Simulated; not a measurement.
The cell of Si4C3 is invented: species swapped into a database cell of Sn3As4 (P-43m, No. 215), with C on the Sn sites and Si on the As sites. Lengths were set from tabulated atomic sizes, so they are only a guess.

```yaml
crystal:
  lattice:
    - [4.77415, 0.00000, 0.00000]
    - [0.00000, 4.77415, 0.00000]
    - [0.00000, 0.00000, 4.77415]
  atoms:
    - { symbol: Si, position: [0.28429, 0.71571, 0.28429] }
    - { symbol: Si, position: [0.71571, 0.28429, 0.28429] }
    - { symbol: Si, position: [0.28429, 0.28429, 0.71571] }
    - { symbol: Si, position: [0.71571, 0.71571, 0.71571] }
    - { symbol: C, position: [0.00000, 0.00000, 0.50000] }
    - { symbol: C, position: [0.50000, 0.00000, 0.00000] }
    - { symbol: C, position: [0.00000, 0.50000, 0.00000] }
```

Method: DFT PBE, scalar-relativistic, plane waves, PAW. Cutoff 420 eV, Gaussian smearing, Γ-centred meshes. Cell and atoms relax first on a coarse mesh, the cell is then made exact in the group found at 0.06 to 0.08 Å, and last on a converged mesh; the steps can't lower the symmetry of their start. No spin polarisation.

A guess keeps its type if space group and coordination stay and the shape of the cell changes little (axis ratios within about 15 %, angles within 6°); the volume may change.

Problem. Does this structure survive the relaxation?

Solution. It keeps its type. The symmetry stays P-43m (No. 215). The volume per atom shrinks by 24.0 %, from 15.5 to 11.8 Å³. The shortest distance goes from 2.18 Å (Si–C) to 1.89 Å (Si–C). Counting neighbours within 15 % of an atom's shortest distance, the start has C 4, Si 3 and the end C 4, Si 3.

The last run used an 8×8×8 mesh for its 7-atom cell and Gaussian smearing of 0.10 eV. A structure relaxed within its symmetry needn't be a true minimum. Another cell of the same search, in P3m1, lies 280 meV/atom lower, so this cell isn't the stable form at this level.

Wall-clock times, where recorded: PBE single point (2 runs, 7 atoms), 9.4 to 9.9 s each; PBE cell relaxation (3 runs, 7 to 14 atoms), 19 s to 3.1 min each. They ran on one thread of Intel Xeon Platinum 8259CL (Skylake/Cascade Lake). Launch command: `dft run input.yaml --threads 1 --pin off --max-ram 2560MiB --backend cpu --events-out ev --progress --plain --runs-dir out`. Each time covers all that its run computed. The hosts were shared, so the times are rough. The program was a development build.
